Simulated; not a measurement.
A plane-wave DFT run (scalar-relativistic PAW potentials unless the input names others): input and command.

```yaml
crystal:
  lattice:
    - [3.5191083899, 0.0, 0.0]
    - [-1.7595541949, 3.0476372643, 0.0]
    - [0.0, 0.0, 8.6122795193]
  atoms:
    - { symbol: "Y", position: [0.0, 0.0, 0.0] }
    - { symbol: "Y", position: [0.3333333333, 0.6666666667, 0.3333333333] }
    - { symbol: "Y", position: [0.6666666667, 0.3333333333, 0.6666666667] }
basis:
  ecutwfc: 420
kpoints:
  mp_grid: { grid: [24, 24, 12] }
hamiltonian:
  xc: pbesol
scf:
  occupations: { method: gaussian, width: 0.1 }
  convergence: { dr2_threshold: 1.0e-16 }
  max_iter: 75
output:
  forces: true
  eigenvalues: true
  stress: true
```

```bash
dft run input.yaml --threads 1 --pin off --max-ram 2560MiB --backend cpu --events-out ev --progress --plain --runs-dir out
```

Abridged log:
```
Pseudopotentials: kind: paw
Pseudopotential: Y, paw, valence charge 11, recommended cutoff 420 eV (normal)
Functional definition: PBEsol
Crystal: 3 atoms, lattice volume = 92.366 Å³
Basis set: ecut = 420 eV, 1811 PW (Γ), exchange–correlation on 48×48×120 points (8 copies of the dense FFT grid, shifted against one another)
Bands: 21, of which v1, the nominal top of the filled ones, is band 17 counted from 1 (16 counted from 0)
Symmetry: 36 space group operations
Space group: R-3m (ITA 166), of the structure as read, at distance tolerance 4.5e-5 Å
k-points: 667 of 6912
Initial density: superposition of atomic densities (neutral atoms: chi_scale 0, normalization atom), corrected by the library's trained network
Initial wavefunctions: pseudopotential atomic-orbital guess
Functional: x = pbesol(κ = 0.804, μ = 0.12345679), c = pbesol(β = 0.046)
SCF iter   1: F=—  HF=-11385.174335 eV  |F-HF|=—  |Δ(HF+E_count)|=         —  Δρ=2.27e-3  dr2=3.21e-3  ethr=1.77e-3  ⟨swp⟩=4.4  Hψ=55746  notcnv=0
SCF iter   2: F=—  HF=-11385.172568 eV  |F-HF|=—  |Δ(HF+E_count)|=   1.77e-3  Δρ=1.29e-3  dr2=1.37e-3  ethr=9.72e-6  ⟨swp⟩=2.0  Hψ=25603  notcnv=0
SCF iter   3: F=—  HF=-11385.172381 eV  |F-HF|=—  |Δ(HF+E_count)|=   1.87e-4  Δρ=2.35e-4  dr2=5.68e-5  ethr=4.16e-6  ⟨swp⟩=1.0  Hψ=13934  notcnv=0
SCF iter   4: F=—  HF=-11385.172350 eV  |F-HF|=—  |Δ(HF+E_count)|=   3.10e-5  Δρ=7.95e-5  dr2=2.96e-6  ethr=1.72e-7  ⟨swp⟩=1.0  Hψ=14004  notcnv=0
SCF iter   5: F=—  HF=-11385.172350 eV  |F-HF|=—  |Δ(HF+E_count)|=   1.52e-7  Δρ=9.77e-6  dr2=5.22e-8  ethr=8.96e-9  ⟨swp⟩=2.4  Hψ=24870  notcnv=0
SCF iter   6: F=—  HF=-11385.172350 eV  |F-HF|=—  |Δ(HF+E_count)|=   6.80e-9  Δρ=1.70e-6  dr2=2.30e-9  ethr=1.58e-10  ⟨swp⟩=2.1  Hψ=23286  notcnv=0
SCF iter   7: F=—  HF=-11385.172350 eV  |F-HF|=—  |Δ(HF+E_count)|=  2.24e-10  Δρ=3.38e-7  dr2=6.14e-11  ethr=6.96e-12  ⟨swp⟩=2.6  Hψ=21886  notcnv=0
SCF iter   8: F=—  HF=-11385.172350 eV  |F-HF|=—  |Δ(HF+E_count)|=  5.46e-12  Δρ=4.57e-8  dr2=9.97e-13  ethr=1.86e-13 (applied; sched 1.00e-12)  ⟨swp⟩=2.0  Hψ=23059  notcnv=0
SCF iter   9: F=—  HF=-11385.172350 eV  |F-HF|=—  |Δ(HF+E_count)|=  7.28e-12  Δρ=2.46e-9  dr2=3.46e-15  ethr=3.02e-15 (applied; sched 1.00e-12)  ⟨swp⟩=2.9  Hψ=25463  notcnv=0  defer=73
SCF iter  10: F=-11385.172350 eV  HF=-11385.172350 eV  |F-HF|=1.82e-12  |Δ(HF+E_count)|=  3.64e-12  Δρ=3.57e-10  dr2=8.39e-17  ethr=1.00e-12  ⟨swp⟩=1.3  Hψ=42089  notcnv=0
SCF 1 converged in 10 iterations: F = -11385.172350 eV  dr2 = 8.39e-17
SCF converged after 10 iterations
Free energy (F): -11385.172350 eV
Harris-Foulkes:  -11385.172350 eV  (|F-HF|=1.82e-12)
Internal energy: -11385.150629 eV  (E = F + TS)
E sigma→0 (E₀):  -11385.161489 eV
Entropy (-TS):   -0.021722 eV (-7.241 meV/atom)
Fermi energy:    10.012344 eV
--- Forces (eV/Å), atoms counted from 1 ---
  atom   1  Y      0.00000000     0.00000000     0.00000000
  atom   2  Y      0.00000000     0.00000000     0.00000000
  atom   3  Y      0.00000000     0.00000000     0.00000000
--- Stress (GPa, compression-positive) ---
       -0.000353       0.000000       0.000000
        0.000000      -0.000353       0.000000
        0.000000       0.000000       0.059546
  P = ⅓ Tr σ = 0.0196 GPa (0.196 kbar)
```

One setting here is needlessly strict: a threshold far tighter than needed (scf.convergence.dr2_threshold: not typed → 1e-16). It leaves the result as it was and can only cost iterations: the run converged in 10 SCF iterations (reference: 6) with an energy at zero smearing within 0.01 meV/atom of the reference's, pressure 0.02 GPa, largest force 0.000 eV/Å, no gap on the mesh. A reference run from the same start on usual settings converged with pressure 0.02 GPa, largest force 0.000 eV/Å, no gap on the mesh.

It took 61 s on 1 thread of Arm Neoverse V2, on a shared host, peak memory 1.1 GiB.